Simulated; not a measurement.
These are results of DFT PBE, scalar-relativistic, plane waves, PAW, and for the lanthanide a 4f-in-core norm-conserving potential, not measurements. Settings: cutoff 690 eV, Γ-centred meshes spaced at most about 0.3 Å⁻¹, and about 0.25 Å⁻¹ or finer for metals (2π included), Gaussian smearing. No spin polarisation.

Energies over the elements count from the elements' standard structures at the same level (H₂ as a molecule), with no fitted energy shifts.

Temperature and zero-point effects are left out. Larger cells and other orderings weren't all tried, so the list isn't exhaustive. With hydrogen, zero-point motion can shift formation energies by some tens of meV/atom.

A search for TbBe2H2 gave 6 distinct relaxed structures. Coordination counts H atoms around Be and Tb (those within 1.25 times the shortest such distance or 1.15 times the sum of covalent radii, 1.27 where that leaves under three; the shortest distance is added where it exceeds 1.18 times the sum of covalent radii). Cells relaxed within their symmetry can be saddle points.

**Question.** What is the best candidate for TbBe2H2?

**Answer.** The one with space group P-3m1 (No. 164), reached from: CaMg2Sb2 type (P-3m1). It has a = 3.821 Å, c = 4.120 Å, 10.4 Å³/atom, no gap on the mesh. Tb has 6 H at 2.25 Å, 6 Be at 2.92 Å and 6 Be at 3.12 Å; Be has 1 H at 1.47 Å, 3 Be at 2.23 Å, 1 H at 2.65 Å, 3 H at 2.82 Å, 3 Tb at 2.92 Å and 3 Tb at 3.12 Å; H is surrounded by 1 Be at 1.47 Å and 3 Tb at 2.25 Å. Its energy over the elements is −0.22 eV/atom. It lies below the elements, which doesn't yet make it stable against other compounds or structures. An observed structure of this formula, if there is one, may be missing.

```cif
data_structure
_symmetry_space_group_name_H-M 'P-3m1'
_symmetry_Int_Tables_number 164
_cell_length_a 3.8211
_cell_length_b 3.8211
_cell_length_c 4.1201
_cell_angle_alpha 90.000
_cell_angle_beta 90.000
_cell_angle_gamma 120.000
_cell_volume 52.10
loop_
_atom_site_label
_atom_site_type_symbol
_atom_site_symmetry_multiplicity
_atom_site_Wyckoff_symbol
_atom_site_fract_x
_atom_site_fract_y
_atom_site_fract_z
_atom_site_occupancy
Tb1 Tb 1 a 0.00000 0.00000 0.00000 1
Be1 Be 2 d 0.33333 0.66667 0.46479 1
H1 H 2 d 0.33333 0.66667 0.10762 1
```

**Question.** How much higher is the I4/mmm structure with 10.4 Å³/atom and coordination Tb 8, Be 4 from 2.3 Å (reached from: PrAs2Pd2 type (I4/mmm))?

**Answer.** 0.52 eV/atom. It has no gap on its mesh.

**Question.** How much higher is the I4/mmm structure with 10.4 Å³/atom and coordination Tb 8, Be 4 from 2.1 Å (reached from: ErSi2Os2 type (I4/mmm))?

**Answer.** 0.60 eV/atom. It has no gap on its mesh.

Some candidate types were left out of the draw beforehand, so a known form may be missing.

The lanthanide is trivalent by construction, without f bands, f moments or other valences. The reference runs of the other elements, and any phases without the lanthanide, used 420 eV, which shifts energies against them by under 10 meV/atom. The lanthanide's reference is the lowest of its hcp, dhcp and fcc cells.
